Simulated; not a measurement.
# ZnCdTe2: the band gap up the ladder of functionals

An exercise on one series of results from a longer session: the logs are not shown, and one member is left open.

The runs shown are made with an electronic-structure code. PAW datasets, plane waves. These are computed values for a spin-unpolarised cell that may be hypothetical; none is a measurement.

## The structure to begin with

The cell was relaxed beforehand with r2SCAN.

It is trigonal, P3m1 (No. 156); a = 4.461 Å, c = 7.392 Å in the conventional setting, 31.86 Å³ an atom. Zn has 4 Te at 2.65–2.70 Å; Cd has 4 Te at 2.80–2.83 Å; Te has 1 Zn at 2.65 Å and 3 Cd at 2.80 Å; Te has 3 Zn at 2.70 Å and 1 Cd at 2.83 Å.

The structure in full:

```cif
data_structure
_symmetry_space_group_name_H-M 'P 1'
_symmetry_Int_Tables_number 1
_cell_length_a 4.4615
_cell_length_b 4.4615
_cell_length_c 7.3921
_cell_angle_alpha 90.000
_cell_angle_beta 90.000
_cell_angle_gamma 120.000
_cell_volume 127.43
loop_
_atom_site_label
_atom_site_type_symbol
_atom_site_fract_x
_atom_site_fract_y
_atom_site_fract_z
_atom_site_occupancy
Zn1 Zn 0.33333 0.66667 0.99888 1
Cd1 Cd 0.66667 0.33333 0.50556 1
Te1 Te 0.33333 0.66667 0.35755 1
Te2 Te 0.66667 0.33333 0.88801 1
```

Set-up of the first run:

Contents of input.yaml:

```yaml
crystal:
  lattice:
    - [4.461484494, 0.0, 0.0]
    - [-2.230742247, 3.8637589104, 0.0]
    - [0.0, 0.0, 7.3920711651]
  atoms:
    - { symbol: Zn, position: [0.3333333333, 0.6666666667, -0.0011183052] }
    - { symbol: Cd, position: [0.6666666667, 0.3333333333, 0.5055604917] }
    - { symbol: Te, position: [0.3333333333, 0.6666666667, 0.3575480485] }
    - { symbol: Te, position: [0.6666666667, 0.3333333333, 0.8880097651] }
kpoints:
  mp_grid: { grid: [6, 6, 4] }
  band_path:
    path:
      - [[0.0, 0.0, 0.0], [0.5, 8.615256256864e-17, -2.859685940926e-18], [0.3333333333333, 0.3333333333333, -1.368496238149e-18], [0.0, 0.0, 0.0], [6.36803633154e-36, 2.049976821575e-35, 0.5], [0.5, 8.656044217494e-17, 0.5], [0.3333333333333, 0.3333333333333, 0.5], [6.36803633154e-36, 2.049976821575e-35, 0.5]]
      - [[0.5, 8.656044217494e-17, 0.5], [0.5, 8.615256256864e-17, -2.859685940926e-18]]
      - [[0.3333333333333, 0.3333333333333, 0.5], [0.3333333333333, 0.3333333333333, -1.368496238149e-18]]
    npoints: 10
hamiltonian:
  xc: pbe
scf:
  occupations: { method: fermi_dirac, width: 0.02 }
  n_extra_bands: 5
output:
  forces: true
  stress: true
  eigenvalues: true
```

The run is started by

```bash
$ dft run input.yaml --threads 2 --pin off --max-ram 2211MiB --backend cpu --events-out ev --progress --plain --runs-dir out
```

Among the steps run: Band structure with PBE; r2SCAN at the same geometry; HSE06 at the same geometry; PBE+SOC at the same geometry; One-shot GW from PBE; Single point with PBE0.

One of the session's tables, all rows but one given; the rest of the session is left out.

```
                     level  gap (eV)
                       PBE         ?
                    r2SCAN      1.23
                     HSE06      1.63
                   PBE+SOC      0.44
G0W0@PBE (380 empty bands)      1.45
                      PBE0      2.24
```

Q: Estimate the row for PBE from the others.

As computed: gap (eV): 0.72. In the column «gap (eV)» it lies between PBE+SOC (0.44) and r2SCAN (1.23).

Meshes: PBE 6×6×4, r2SCAN 6×6×4, HSE06 6×6×2, PBE+SOC 6×6×4, PBE0 6×6×2

Against G0W0@PBE, PBE is short by 0.73 eV, at 49 % of it, and r2SCAN 85 %. PBE0 lies 0.60 eV above HSE06, which differs from it by screening the long-range exchange. The G0W0 figures hold for the stated bands, cutoff and mesh and aren't extrapolated.

Limits of these values: Warnings in the runs' records: stress scf threshold loose, stress exchange threshold loose.

Cost: 6 timed runs behind this (inputs of 4 atoms) took 16 s to 20 min of wall time each (median 1.9 min), on 2 threads of Arm Neoverse V1. For example: r2SCAN single point, 16 s; PBE band structure, 17 s; HSE06 single point, 3 min; PBE0 single point, 3.2 min. Each time covers all that its run computed. The hosts were shared with other jobs. The program was a development build.
